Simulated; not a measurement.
This AlO3 structure is the end of a relaxation. The cell was found from a structure generator's guess, not taken from experiment.

Theory: DFT PBE, scalar-relativistic, plane waves, PAW. Cutoff 420 eV, Γ-centred mesh, Gaussian smearing, collinear spin.

```
CELL_PARAMETERS angstrom
2.46624 -2.79102 0.00000
2.46624 2.79102 0.00000
0.00000 0.00000 3.70024
ATOMIC_POSITIONS crystal
Al 0.00000 0.00000 0.00000
O 0.00000 0.00000 0.50000
O 0.00000 0.50000 0.00000
O 0.50000 0.00000 0.00000
```

Energies over the elements count from the elements' standard structures at the same level (O₂ as a molecule), with no fitted energy shifts.

Problem. Find its symmetry and describe it.

Solution. Cmmm (No. 65). Conventional cell: a = 4.932 Å, b = 5.582 Å, c = 3.700 Å. Al has 6 O at 1.85–1.86 Å; O on a site of symmetry mmm has 2 Al at 1.85 Å; O on a site of symmetry 2/m has 2 Al at 1.86 Å.

Problem. How far does it lie from the elements in energy?

Solution. −1.02 eV/atom. Whether it is stable depends on the other phases of the system, which aren't compared here.

Problem. Is it a metal?

Solution. Yes, bands cross the Fermi level on the 12×12×12 mesh.

Problem. Which magnetic moments does it keep?

Solution. 0.75 μB per atom net, the space between the atoms included; by site: O 0.8, 0.9 (×2) μB.

The last run used collinear spin, a 12×12×12 mesh for its 4-atom cell and Gaussian smearing of 0.10 eV. The magnetic state reached may not be the lowest. A structure relaxed within its symmetry needn't be a true minimum.

Wall-clock times, where recorded: PBE single point (16 atoms), 51 s; PBE cell relaxation (3 runs, 4 to 16 atoms), 29 s to 4.9 min each. They ran on one thread of Arm Neoverse V2. Launch command: `dft run input.yaml --threads 1 --pin off --max-ram 2560MiB --backend cpu --events-out ev --progress --plain --runs-dir out`. The times give a sense of scale, and aren't a controlled comparison. The hosts were shared with other jobs. The program was a development build.
